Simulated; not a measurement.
An input:

```yaml
crystal:
  lattice:
    - [-2.6379407509, 3.0380217209, 1.3042779501]
    - [3.0380217209, -2.6379407509, 1.3042779501]
    - [1.8587602976, 1.8587602976, -0.5715289207]
  atoms:
    - { symbol: Rh, position: [0.0101195011, 0.9898804989, 0.0] }
    - { symbol: Rh, position: [0.7398804989, 0.2601195011, 0.5] }
hamiltonian:
  xc: blyp
  pseudopotentials:
    kind: paw
    paw:
      Rh: "pseudopotentials/Rh.paw"
basis:
  ecutwfc: 420
  fft_grid_basis: typed
kpoints:
  mp_grid: { grid: [14, 14, 13], shift: [0, 0, 0] }
magnetization:
  spin_polarized: false
scf:
  occupations: { method: fermi_dirac, width: 0.1 }
  lower_state_search: "off"
output:
  stress: true
  write_density: true
  write_potential: true
  elf: true
  volumetric_format: npy
```

Terminal output

```
Engine: dft, x86_64-unknown-linux-gnu
Pseudopotentials: kind: paw
Pseudopotential: Rh, paw, valence charge 17, recommended cutoff 420 eV (normal) 
Functional definition: BLYP
  parameter beta = 0.0042
  parameter a = 0.04918
  parameter b = 0.132
  parameter c = 0.2533
  parameter d = 0.349
  exchange = b88_x(beta = beta)
  correlation = lyp_c(a = a, b = b, c = c, d = d)
Crystal: 2 atoms, lattice volume = 28.819 Å³
Basis set: ecut = 420 eV, 565 PW (Γ), exchange–correlation on 60×60×36 points (8 copies of the dense FFT grid, shifted against one another)
Bands: 21, of which v1, the nominal top of the filled ones, is band 17 counted from 1 (16 counted from 0)
Symmetry: 4 space group operations
Space group: C2/c (ITA 15), of the structure as read, at distance tolerance 3.1e-5 Å
k-points: 687 of 2548
Non-local potential: Rh, projectors of the file, l = 0: 3, l = 1: 2, l = 2: 2, l = 3: 1
PAW form: soft (Blöchl's): semilocal exchange-correlation on the pseudo side does not see the compensation charge
PAW frozen core: Rh, regenerated for the run's functional, and the local potential with it (the file was generated under x = pbe(κ = 0.804, μ = 0.2195149727645171), c = pbe(β = 0.06672455060314922))
PAW one-centre angular grid: Rh, 590 points (default); XC on 64 Gauss nodes
Initial density: superposition of atomic densities (neutral atoms: chi_scale 0, normalization atom), corrected by the library's trained network
Initial wavefunctions: pseudopotential atomic-orbital guess
Functional: x = b88, c = lyp
SCF iter   1: F=—  HF=-12833.872835 eV  |F-HF|=—  |Δ(HF+E_count)|=         —  Δρ=1.94e-2  dr2=8.71e-2  ethr=1.77e-3  ⟨swp⟩=5.0  Hψ=57710  notcnv=0
SCF iter   2: F=—  HF=-12833.859467 eV  |F-HF|=—  |Δ(HF+E_count)|=   1.34e-2  Δρ=1.03e-2  dr2=2.76e-2  ethr=2.56e-4  ⟨swp⟩=1.0  Hψ=19932  notcnv=0
SCF iter   3: F=—  HF=-12833.853564 eV  |F-HF|=—  |Δ(HF+E_count)|=   5.90e-3  Δρ=9.87e-4  dr2=1.65e-4  ethr=8.11e-5  ⟨swp⟩=2.0  Hψ=20400  notcnv=0
SCF iter   4: F=—  HF=-12833.853641 eV  |F-HF|=—  |Δ(HF+E_count)|=   7.62e-5  Δρ=2.79e-4  dr2=3.32e-5  ethr=4.85e-7  ⟨swp⟩=2.1  Hψ=21514  notcnv=0
SCF iter   5: F=—  HF=-12833.853613 eV  |F-HF|=—  |Δ(HF+E_count)|=   2.77e-5  Δρ=1.29e-4  dr2=8.48e-6  ethr=9.77e-8  ⟨swp⟩=2.0  Hψ=20731  notcnv=0
SCF iter   6: F=—  HF=-12833.853611 eV  |F-HF|=—  |Δ(HF+E_count)|=   2.00e-6  Δρ=3.33e-5  dr2=2.37e-7  ethr=2.49e-8  ⟨swp⟩=2.0  Hψ=20553  notcnv=0
SCF iter   7: F=-12833.853611 eV  HF=-12833.853611 eV  |F-HF|=1.84e-9  |Δ(HF+E_count)|=   2.23e-9  Δρ=6.93e-6  dr2=1.04e-8  ethr=2.94e-10  ⟨swp⟩=8.9  Hψ=95324  notcnv=0
SCF 1 converged in 7 iterations: F = -12833.853611 eV  dr2 = 1.04e-8
SCF converged after 7 iterations
Free energy (F): -12833.853611 eV
Harris-Foulkes:  -12833.853611 eV  (|F-HF|=1.84e-9)
Internal energy: -12833.769411 eV  (E = F + TS)
E sigma→0 (E₀):  -12833.811511 eV
Entropy (-TS):   -0.084200 eV (-42.100 meV/atom)
Fermi energy:    21.629205 eV
--- Per-component energies (eV) ---
  E_band       = -192.526106
  E_kinetic    = 1150.114076
  E_local      = -3346.943200  (includes V_loc(G=0)·N_el)
  E_nonlocal   = 711.024106
  E_hartree    = 1191.512112
  E_xc         = -437.961027
  E_vxc        = -548.378436  (∫ρ·V_xc dr)
  E_paw        = -7210.048441  (= ΣΔE_a)
  E_vpaw       = -541.368235  (= ΣTr[D̂ρ^β])
  E_aug_tail   = 0.001606  (compensation charges beyond the density's cutoff)
  E_ewald      = -4891.644784
  E_core_change = 0.176143  (= ΣΔE_core)
  E_smearing   = -0.084200  (= −TS)
  E_closure    = -0.000000  (closes the sum)
  Σ components = -12833.853611   (vs F -12833.853611, Δ=0.00e0)
--- Stress (GPa, compression-positive) ---
       20.934852      -1.242572      -0.328905
       -1.242572      20.934852      -0.328905
       -0.328905      -0.328905      17.529749
  P = ⅓ Tr σ = 19.7998 GPa (197.998 kbar)
--- Band table (eV; the first three rows and the last of 687) ---
  k-point 0: bands = ["-57.1471", "-56.9812", "-25.4683", "-24.8815", "-24.7349", "-24.6277", "-24.6272", "-24.5826", "14.1970", "15.5576", "16.6685", "17.6369", "18.2324", "19.9442", "19.9669", "20.7750", "21.2273", "21.7805", "22.8961", "24.5777", "32.1720"]
  k-point 1: bands = ["-57.1426", "-56.9815", "-25.4544", "-24.9000", "-24.7314", "-24.6374", "-24.6274", "-24.6101", "14.3583", "15.7141", "16.6714", "17.6723", "18.2188", "19.9085", "20.0021", "20.5276", "21.4128", "21.7744", "22.2120", "25.4218", "32.1234"]
  k-point 2: bands = ["-57.1296", "-56.9825", "-25.4138", "-24.9505", "-24.7216", "-24.6867", "-24.6678", "-24.6267", "14.8169", "16.1456", "16.6791", "17.7461", "18.2051", "19.7397", "20.1110", "20.1526", "21.2962", "21.6609", "21.7735", "26.8720", "31.9421"]
  k-point 686: bands = ["-57.0282", "-57.0257", "-25.4046", "-25.3998", "-24.7271", "-24.7215", "-24.6624", "-24.6354", "15.9194", "15.9328", "17.5985", "17.9419", "19.6910", "19.6929", "20.7989", "21.1234", "21.7764", "22.2499", "22.6138", "23.0979", "29.8684"]
```

Launched by

```sh
dft run input.yaml --threads 2 --pin off --max-ram 5120MiB --backend cpu --events-out ev --progress --plain --runs-dir out
```

On 2 threads of Intel(R) Xeon(R) Platinum 8488C (Sapphire Rapids) (shared host) this took about 9.9 s of wall time and 19 s of CPU time.
